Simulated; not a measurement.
## Relaxation of EuGe2 in the AlB2-type structure, step by step

The computed numbers are results of PBE, scalar-relativistic (collinear spin) in a plane-wave PAW code at 420 eV, 10×10×8 k-mesh, Gaussian smearing of 0.05 eV. The datasets are the program's generated set soft_2.

The start was a prototype's sites filled with these elements, not a measured cell.

```yaml
crystal:
  lattice:
    - [4.2218062953, 0.0, 0.0]
    - [-2.1109031476, 3.6561915016, 0.0]
    - [0.0, 0.0, 4.5712116948]
  atoms:
    - { symbol: Eu, position: [0.0, 0.0, 0.0], spin: 7.0 }
    - { symbol: Ge, position: [0.3333333333, 0.6666666667, 0.5] }
    - { symbol: Ge, position: [0.6666666667, 0.3333333333, 0.5] }
basis:
  ecutwfc: 420
  ecutrho_ratio: 4
kpoints:
  mp_grid: { grid: [10, 10, 8] }
hamiltonian:
  xc: pbe
scf:
  occupations: { method: gaussian, width: 0.05 }
output:
  forces: true
  stress: true
  eigenvalues: true
  populations: true
magnetization:
  spin_polarized: true
relax:
  f_tol: 0.01
  max_steps: 60
  cell: { stress_tol: 0.04 }
```

Launched as:
```sh
dft run input.yaml --threads 2 --pin off --max-ram 2662MiB --backend cpu --events-out ev --progress --plain --runs-dir out
```

Positions (Å) and forces (eV/Å) at the first step:

```xyz
3
Lattice="4.222 0.000 0.000 -2.111 3.656 0.000 0.000 0.000 4.571" Properties=species:S:1:pos:R:3:forces:R:3 pbc="T T T"
Eu    0.000    0.000    0.000    0.000    0.000    0.000
Ge    0.000    2.437    2.286    0.000    0.000    0.000
Ge    2.111    1.219    2.286    0.000    0.000    0.000
```

Problem. Where does the relaxation end?

Solution. After 4 further evaluations the energy is 64.5 meV/atom lower and the largest force component 0.000 eV/Å; space group P6/mmm.
```xyz
3
Lattice="4.415 0.000 0.000 -2.207 3.823 0.000 0.000 0.000 4.217" Properties=species:S:1:pos:R:3 pbc="T T T"
Eu    0.000    0.000    0.000
Ge    0.000    2.549    2.109
Ge    2.207    1.274    2.109
```

The course:

```
step  E − E(end) (meV/atom)  largest force component (eV/Å)  P (GPa)  a (Å)  b (Å)  c (Å)  accepted
   1                  64.48                           0.000     2.30  4.222  4.222  4.571       yes
   2                  10.94                           0.000     1.12  4.330  4.330  4.349       yes
   3                   0.27                           0.000     0.28  4.413  4.413  4.193       yes
   4                   0.11                           0.000     0.02  4.415  4.415  4.217       yes
   5                   0.00                           0.000     0.02  4.415  4.415  4.217       yes
```

Late in the path the plane-wave basis is renewed for the changed cell, which shifts energy and pressure at the same geometry (Pulay error), so rows before the renewal hold an offset.

Step 2 in full:

```xyz
3
Lattice="4.330 0.000 0.000 -2.165 3.750 0.000 0.000 0.000 4.349" Properties=species:S:1:pos:R:3:forces:R:3 pbc="T T T"
Eu    0.000    0.000    0.000    0.000    0.000    0.000
Ge    0.000    2.500    2.174    0.000    0.000    0.000
Ge    2.165    1.250    2.174    0.000    0.000    0.000
```

Cost: 78 s on 2 threads of Arm Neoverse V2, on a shared host, peak memory 0.54 GiB.

Without a U the 4f levels of Eu lie too near the Fermi level, so their share of the states there, and what hangs on it, is overstated. No spin–orbit coupling, a notable omission for heavy elements. Site moments are of spin, integrated over atomic spheres. The moments were started parallel, and the real magnetic order may be another.
